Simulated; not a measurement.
The elements of this relaxed trial crystal are hidden behind letters.

```
lattice vectors (Å)
   3.4593    0.0000    0.0000
   0.0000    3.4593    0.0000
   0.0000    0.0000    8.5995
fractional positions
X 0.0000 0.0000 0.0000
X 0.5000 0.5000 0.7262
X 0.5000 0.5000 0.2738
Z 0.0000 0.0000 0.5000
```

Level of theory: DFT PBE, scalar-relativistic, plane waves, PAW. Settings of the last relaxation (4-atom cell): 420 eV, 14×14×6 k points, Gaussian smearing of 0.10 eV, no spin polarisation.

* Space group: P4/mmm (No. 123)
* Conventional cell: a = 3.459 Å, c = 8.599 Å
* Volume per atom: 25.73 Å³
* Density: 6.92 g/cm³
* Formation energy: +0.13 eV/atom
* Gap on the 14×14×6 mesh of the 4-atom cell: 0 eV (a metal)

Energies are uncorrected and count from the elements' standard states at the same level.

Q: X is a p-block element of period 5 and Z is a p-block element of period 4. Which elements are they?

A: X = Sn, Z = Ge, so the formula is Sn3Ge. Density times volume gives a mean mass of 6.92 × 25.73/1.6605 = 107.2 u per atom, and this set has 107.2 u. Among the elements that the hints allow, noble gases aside, only these give it. Around Sn on a site of symmetry 4/mmm lie 12 Sn at 3.40–3.46 Å; Sn on a site of symmetry 4mm is surrounded by 4 Ge at 3.13 Å, 8 Sn at 3.40–3.46 Å and 1 Sn at 3.89 Å; Ge is surrounded by 8 Sn at 3.13 Å and 4 Ge at 3.46 Å.

Symmetry constrained the relaxation, so the result can be a saddle point.

Wall times with 4 atoms in the input, where recorded: PBE single point, 9.9 s; PBE cell relaxation (2 runs), 66 s to 11 min each. They ran on one thread of Intel Xeon at 2.5 GHz (Skylake/Cascade Lake). Launch command: `dft run input.yaml --threads 1 --pin off --max-ram 2560MiB --backend cpu --events-out ev --progress --plain --runs-dir out`. This isn't a like-for-like benchmark. The hosts were shared with other jobs. The program was a development build.
